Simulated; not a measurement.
# AgCl: pressure and energy less free atoms against volume scale

Results calculated with an electronic-structure code, not measured. Periodic Kohn-Sham DFT of a crystal at fixed atoms, scaled to volume_scale times the given cell; pressure positive in compression, energy less spherical unpolarised free atoms, largest_vzz the field gradient of largest size among the nuclei.

The cell before it is scaled or strained (space group F-43m, No. 216):
```
AgCl
1.0
      0.0000     3.0295     3.0295
      3.0295     0.0000     3.0295
      3.0295     3.0295     0.0000
Ag Cl
1 1
Direct
  0.00000 0.00000 0.00000
  0.25000 0.25000 0.25000
```

Settings of every row: method all-electron LAPW; functional PBE; relativity scalar; k mesh 11x11x11; filling fermi-dirac; smearing width 0.03 eV; basis error target 1 meV/atom; nucleus gaussian.

Atom start moment: 0 on all atoms.

Limits: the cell comes from a prototype or a list of computed structures and needn't be the stable phase.

| row | volume scale | V (Å³/atom) | pressure (GPa) | energy less free atoms (eV/atom) |
| --- | --- | --- | --- | --- |
| 1 | 0.9405 | 26.15 | ? | ? |
| 2 | 0.98 | 27.248 | 0.648 | -2.7092 |
| 3 | 1 | 27.806 | 0.009 | -2.7103 |
| 4 | 1.02 | 28.36 | -0.557 | -2.7093 |
| 5 | 1.06 | 29.473 | -1.502 | -2.702 |

Question: what pressure and energy less free atoms should row 1 give?

Worked fit of pressure. Take u = (V_r/V)^(2/3) − 1 with V_r = 28.083 Å³ an atom, which is twice the finite (Eulerian) strain; such expansions in the strain, on which the Birch-Murnaghan equation of state is built, carry the rest volume and the bulk modulus. The shown rows have u = 0.02033, 0.00663, -0.00652, -0.03169. Least squares give pressure = −0.2825 + 42.931 × u + 140.28 × u² GPa; a straight line predicts inner rows, each left out in turn, worse (root mean square 0.059 against 0.0014 GPa). The rows lie off it by 0.000, 0.001, -0.001, 0.000. The pressure vanishes at u = 0.0064, or V = 27.81 Å³ an atom, and there the bulk modulus at fixed shape and fractions is B = −V dP/dV = (2/3)(1 + u) dP/du = 30 GPa. The withheld row has u = 0.04869, so the fit gives −0.2825 + 42.931 × (0.04869) + 140.28 × (0.04869)² = 2.140 GPa.

The calculation gave 2.164 GPa. The fit lies 0.024 GPa (1.1 % of the value, 0.65 % of the column's range) below it; its largest miss of a shown row is 0.001 GPa. This row lies beyond the range of the fit.

Worked fit of energy less free atoms. Take u = (V_r/V)^(2/3) − 1 with V_r = 28.083 Å³ an atom, which is twice the finite (Eulerian) strain; such expansions in the strain, on which the Birch-Murnaghan equation of state is built, carry the rest volume and the bulk modulus. The shown rows have u = 0.02033, 0.00663, -0.00652, -0.03169. Least squares give energy less free atoms = −2.71004 − 0.0742 × u + 5.665 × u² eV/atom; a straight line predicts inner rows, each left out in turn, worse (root mean square 0.0024 against 3.6e-05 eV/atom). All shown rows lie on it to the printed digit. The withheld row has u = 0.04869, so the fit gives −2.71004 − 0.0742 × (0.04869) + 5.665 × (0.04869)² = -2.7002 eV/atom.

The calculation gave -2.6997 eV/atom. The fit lies 0.0005 eV/atom (4.7 % of the column's range) below it; its largest miss of a shown row is 0.0000 eV/atom. This row lies beyond the range of the fit.

Cost: 5 timed runs behind this (inputs of 2 atoms) took 19 to 31 s of wall time each (median 19 s), on one thread of Arm Neoverse V2. Launch command: `dft run input.yaml --threads 1 --pin off --max-ram 2048MiB --backend cpu --events-out ev --progress --plain --runs-dir out`. The hosts were shared with other jobs. The program was a development build.
